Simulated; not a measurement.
Input

```yaml
crystal:
  lattice:
    - [0.0, 2.9067478017, 2.9067478017]
    - [2.9067478017, 0.0, 2.9067478017]
    - [2.9067478017, 2.9067478017, 0.0]
  atoms:
    - { symbol: Nb, position: [0.125, 0.125, 0.125] }
    - { symbol: Nb, position: [0.875, 0.875, 0.875] }
hamiltonian:
  xc: pbesol
  pseudopotentials:
    kind: paw
    paw:
      Nb: "pseudopotentials/Nb.paw"
basis:
  ecutwfc: 420
  fft_grid_basis: typed
kpoints:
  mp_grid: { grid: [15, 15, 15], shift: [0, 0, 0] }
magnetization:
  spin_polarized: false
scf:
  occupations: { method: fermi_dirac, width: 0.1 }
```

Terminal output

```
Warning: the record states the generating functional pbe (its physics header spells it `PBE`), which answers neither for hamiltonian.xc's functional nor for the pbesol family's — results may be inconsistent (PPs are generated against a specific XC)
Engine: dft, aarch64-unknown-linux-gnu
Pseudopotentials: kind: paw
Pseudopotential: Nb, paw, valence charge 13, recommended cutoff 420 eV (normal) 
Functional definition: PBEsol
  exchange = pbesol_x
  correlation = pbesol_c
Crystal: 2 atoms, lattice volume = 49.119 Å³
Basis set: ecut = 420 eV, 941 PW (Γ)
Bands: 17, of which v1, the nominal top of the filled ones, is band 13 counted from 1 (12 counted from 0)
Symmetry: 48 space group operations
Space group: Fd-3m (ITA 227), of the structure as read, at distance tolerance 3.7e-5 Å
k-points: 120 of 3375
Non-local potential: Nb, projectors of the file, l = 0: 3, l = 1: 2, l = 2: 2, l = 3: 1
PAW form: soft (Blöchl's): semilocal exchange-correlation on the pseudo side does not see the compensation charge
PAW frozen core: Nb, regenerated for the run's functional, and the local potential with it (the file was generated under x = pbe(κ = 0.804, μ = 0.2195149727645171), c = pbe(β = 0.06672455060314922))
PAW one-centre angular grid: Nb, 590 points (default); XC on 64 Gauss nodes
Initial density: superposition of atomic densities (neutral atoms: chi_scale 0, normalization atom), corrected by the library's trained network
Initial wavefunctions: pseudopotential atomic-orbital guess
Functional: x = pbesol(κ = 0.804, μ = 0.12345679012345678), c = pbesol(β = 0.046)
SCF iter   1: F=—  HF=-8985.671667 eV  |F-HF|=—  |Δ(HF+E_count)|=         —  Δρ=7.00e-3  dr2=1.04e-2  ethr=1.77e-3  ⟨swp⟩=5.1  Hψ=10223  notcnv=0
SCF iter   2: F=—  HF=-8985.670798 eV  |F-HF|=—  |Δ(HF+E_count)|=   8.69e-4  Δρ=3.64e-3  dr2=2.62e-3  ethr=4.00e-5  ⟨swp⟩=1.0  Hψ=3012  notcnv=0
SCF iter   3: F=—  HF=-8985.670981 eV  |F-HF|=—  |Δ(HF+E_count)|=   1.82e-4  Δρ=3.76e-4  dr2=3.79e-5  ethr=1.01e-5  ⟨swp⟩=2.2  Hψ=2977  notcnv=0
SCF iter   4: F=—  HF=-8985.671005 eV  |F-HF|=—  |Δ(HF+E_count)|=   2.42e-5  Δρ=6.20e-5  dr2=3.07e-6  ethr=1.46e-7  ⟨swp⟩=2.4  Hψ=2997  notcnv=0
SCF iter   5: F=—  HF=-8985.671005 eV  |F-HF|=—  |Δ(HF+E_count)|=   2.58e-7  Δρ=1.45e-5  dr2=1.67e-7  ethr=1.18e-8  ⟨swp⟩=2.0  Hψ=2493  notcnv=0
SCF iter   6: F=-8985.671005 eV  HF=-8985.671005 eV  |F-HF|=5.49e-10  |Δ(HF+E_count)|=  9.15e-10  Δρ=2.88e-6  dr2=4.66e-9  ethr=3.85e-10  ⟨swp⟩=2.0  Hψ=4031  notcnv=0
SCF 1 converged in 6 iterations: F = -8985.671005 eV  dr2 = 4.66e-9
SCF converged after 6 iterations
Free energy (F): -8985.671005 eV
Harris-Foulkes:  -8985.671005 eV  (|F-HF|=5.49e-10)
Internal energy: -8985.563799 eV  (E = F + TS)
E sigma→0 (E₀):  -8985.617402 eV
Entropy (-TS):   -0.107206 eV (-53.603 meV/atom)
Fermi energy:    11.925205 eV
--- Per-component energies (eV) ---
  E_band       = -283.502119
  E_kinetic    = 792.837671
  E_local      = -2098.210556  (includes V_loc(G=0)·N_el)
  E_nonlocal   = 252.685389
  E_hartree    = 705.999836
  E_xc         = -345.947106
  E_vxc        = -421.184549  (∫ρ·V_xc dr)
  E_paw        = -6038.382769  (= ΣΔE_a)
  E_vpaw       = -221.628204  (= ΣTr[D̂ρ^β])
  E_aug_tail   = 0.000012  (compensation charges beyond the density's cutoff)
  E_ewald      = -2254.923693
  E_core_change = 0.377418  (= ΣΔE_core)
  E_smearing   = -0.107206  (= −TS)
  E_closure    = 0.000000  (closes the sum)
  Σ components = -8985.671005   (vs F -8985.671005, Δ=0.00e0)
```

Timing: the run behind this (2 atoms in its input) took 1.5 s of wall time on 2 threads (processor not recorded). The program was a development build.
